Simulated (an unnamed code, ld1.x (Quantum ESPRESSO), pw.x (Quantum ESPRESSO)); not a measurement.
ruthenium: does the TM potential hold in the solid?

```
Element                 : Ru (Z = 44)
Generator               : ld1.x (Quantum ESPRESSO) 7.5
Type                    : norm-conserving Troullier–Martins (Kleinman–Bylander form)
Functional              : PBE
Relativity              : scalar-relativistic
Frozen core             : [Kr]
Valence charge          : 8
Reference configuration : 4d7 5s1 5p0
Partial waves           : 5s (bound): rc 2.30 bohr; 5p (bound, empty): rc 4.20 bohr; 4d (bound): rc 1.40 bohr; 4f channel at 0.45 Ry: rc 3.65 bohr
Local potential         : all-electron potential smoothed inside 3.10 bohr (lloc = -2)
Core correction         : Bessel-smoothed model core inside 1.15 bohr
```

Crystal test: fcc Ru in pw.x 7.5, no spin, 15³ k-points, Fermi–Dirac smearing 0.01 Ry, cutoffs 85/340 Ry. The reference is all-electron LAPW (unnamed code) with the same functional, mesh and smearing; V0 and B0 come from Birch–Murnaghan fits to the pressures at five volumes. Errors are pseudo minus all-electron; Δ is the rms difference of the E(V) curves that follow from these fits, minima aligned, over ±6 % about the mean V0. Mesh and smearing are coarse, so the numbers serve the comparison and aren't converged zero-temperature values; the lattice is a test structure that the element need not adopt.

All-electron: a0 = 3.812 Å (V0 = 13.85 Å³/atom), B0 = 303.1 GPa.

**Question.** How far does the potential miss the all-electron equation of state?

**Answer.** mean pressure error (GPa): +14.53; a0 (Å): 3.870; a0 error (%): +1.52; B0 error (%): -6.4; Δ (meV/atom): 41.0. The largest radius (4.20 bohr) exceeds half the bond length (2.54 bohr), so the spheres overlap, which is one possible source of error among others. This is a poor potential for the solid. Atomic configuration tests: 1 of 7 tests not solved or not reliable.

```
V (Å³/atom)  P all-electron (GPa)  P pseudo (GPa)
     13.123                 18.67           35.76
     13.469                  9.10           24.79
     13.814                  0.83           15.24
     14.159                 -6.32            6.94
     14.505                -12.49           -0.27
```

**Question.** At the middle volume, how do free energy and pressure move when the wave cutoff is lowered (ecutrho kept at four times it)?

**Answer.**

```csv
cutoff (Ry),shift of F (meV/atom),shift of P (GPa)
38,+2101.8,-98.47
51,+209.6,-15.79
68,+3.1,-0.51
```

Input at the middle volume:

```
&control
  calculation='scf', prefix='x', pseudo_dir='./', outdir='./tmp', tstress=.true., disk_io='none'
/
&system
  ibrav=0, nat=1, ntyp=1, ecutwfc=85, ecutrho=340, nbnd=11,
  occupations='smearing', smearing='fd', degauss=0.01
/
&electrons
  conv_thr=1e-09, mixing_beta=0.4, electron_maxstep=70
/
ATOMIC_SPECIES
Ru 1.0 Ru.UPF
CELL_PARAMETERS angstrom
  0.00000000 1.90442183 1.90442183
  1.90442183 0.00000000 1.90442183
  1.90442183 1.90442183 0.00000000
ATOMIC_POSITIONS crystal
Ru 0.0000 0.0000 0.0000
K_POINTS automatic
15 15 15 0 0 0
```

```bash
pw.x < Ru.scf.in > Ru.scf.out
```

Lines of the output:

```
Message from routine setup:
     using ibrav=0 with symmetry is DISCOURAGED, use correct ibrav instead
     lattice parameter (alat)  =       5.0895  a.u.
     unit-cell volume          =      93.2215 (a.u.)^3
     number of electrons       =         8.00
     number of Kohn-Sham states=           11
     kinetic-energy cutoff     =      85.0000  Ry
     charge density cutoff     =     340.0000  Ry
     scf convergence threshold =      1.0E-09
     Exchange-correlation= PBE
     number of k points=   120  Fermi-Dirac smearing, width (Ry)=  0.0100
     iteration #  1     ecut=    85.00 Ry     beta= 0.40
     total energy              =     -53.41990985 Ry
     estimated scf accuracy    <       0.11556930 Ry
     iteration #  2     ecut=    85.00 Ry     beta= 0.40
     total energy              =     -53.43166365 Ry
     estimated scf accuracy    <       0.00476482 Ry
     iteration #  3     ecut=    85.00 Ry     beta= 0.40
     total energy              =     -53.43263858 Ry
     estimated scf accuracy    <       0.00005894 Ry
     iteration #  4     ecut=    85.00 Ry     beta= 0.40
     total energy              =     -53.43264129 Ry
     estimated scf accuracy    <       0.00001721 Ry
     iteration #  5     ecut=    85.00 Ry     beta= 0.40
     total energy              =     -53.43264460 Ry
     estimated scf accuracy    <       0.00000001 Ry
     iteration #  6     ecut=    85.00 Ry     beta= 0.40
     total energy              =     -53.43264462 Ry
     estimated scf accuracy    <          7.9E-09 Ry
     iteration #  7     ecut=    85.00 Ry     beta= 0.40
     the Fermi energy is    16.3659 ev
!    total energy              =     -53.43264462 Ry
     estimated scf accuracy    <          8.1E-12 Ry
     smearing contrib. (-TS)   =      -0.00463088 Ry
     The total energy is F=E-TS. E is the sum of the following terms:
     one-electron contribution =      14.85065372 Ry
     hartree contribution      =       2.14337679 Ry
     xc contribution           =     -29.65452964 Ry
     ewald contribution        =     -40.76751462 Ry
     convergence has been achieved in   7 iterations
          total   stress  (Ry/bohr**3)                   (kbar)     P=      152.41
     Message from routine punch:
     Nothing written, as per user request (disk_io='none')
```

The run at the middle volume (120 k-points, 7 iterations) took about 13 s on one core of a shared host (Neoverse-V2, 96 threads, 742 GiB, load 45).
